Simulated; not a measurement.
# Energy, volume and coordination in GeAs2

Theory: DFT PBE, scalar-relativistic, plane waves, PAW. All cells share a 420 eV cutoff and Γ-centred k meshes spaced about 0.3 Å⁻¹ or finer (0.25 for metals, 2π included). No spin polarisation.

Temperature and zero-point effects are left out. Rows are sorted by volume; energies count from the lowest form computed. Coordination counts As atoms around Ge (those within 1.25 times the shortest such distance or 1.15 times the sum of covalent radii).

| row | form | source | atoms | coordination | V (Å³/atom) | gap on mesh (eV) | ΔE (meV/atom) |
| --- | --- | --- | --- | --- | --- | --- | --- |
| 1 | Cmmm | invented | 3 | Ge 4 | 20.2 | 0 | 172 |
| 2 | pyrite type, Pa-3 | invented | 12 | Ge 6 | 21.5 | 0 | ? |
| 3 | Ibam | invented | 6 | Ge 4 | 24.2 | 0 | 95 |
| 4 | P-3m1 | invented | 6 | Ge 3 | 25.9 | 0 | 36 |
| 5 | P-42_1m | invented | 6 | Ge 4 | 26.0 | 1.06 | 0 |

The cell of row 2:

```cif
data_structure
_symmetry_space_group_name_H-M 'Pa-3'
_symmetry_Int_Tables_number 205
_cell_length_a 6.3707
_cell_length_b 6.3707
_cell_length_c 6.3707
_cell_angle_alpha 90.000
_cell_angle_beta 90.000
_cell_angle_gamma 90.000
_cell_volume 258.56
loop_
_atom_site_label
_atom_site_type_symbol
_atom_site_symmetry_multiplicity
_atom_site_Wyckoff_symbol
_atom_site_fract_x
_atom_site_fract_y
_atom_site_fract_z
_atom_site_occupancy
Ge1 Ge 4 a 0.50000 0.50000 0.00000 1
As1 As 8 c 0.60924 0.60924 0.60924 1
```

Q: Estimate the missing energy, and say where the row ranks.

A: 135 meV/atom, which puts it above row 3 and below row 1. Counting As atoms around Ge, row 2 has Ge 6 and the lowest form (row 5) has Ge 4. Row 2 and the lowest form (row 5) both hold As–As pairs.

An observed structure of this formula, if there is one, may be missing.

Weakly bound directions are ill-defined at this level, which has no dispersion term (P-42_1m, P-3m1, Ibam), and this can change margins and order among such cells. Kohn–Sham gaps at this level usually fall short of measured ones. The zero gap of Ibam may come from the functional, which often closes small gaps, or the cell may be a true semimetal. Cells relaxed within their symmetry can be saddle points. Some candidate types were left out of the draw beforehand, so a known form may be missing.

Timing: 11 of the runs behind this (1 unconverged or failed) lasted 35 s to 5.3 min of wall time each (median 2.7 min), on 1 to 3 threads of Intel Xeon at 2.7 GHz. For example: PBE cell relaxation (9 runs, 3 to 12 atoms), 35 s to 4.1 min each on one thread; PBE phonon run, 5.3 min on 3 threads. Launch command of the longest: `dft run input.yaml --threads 3 --pin off --max-ram 7680MiB --backend cpu --events-out ev --progress --plain --runs-dir out`. Each time covers all that its run computed. The hosts were shared, and the program was a development build.
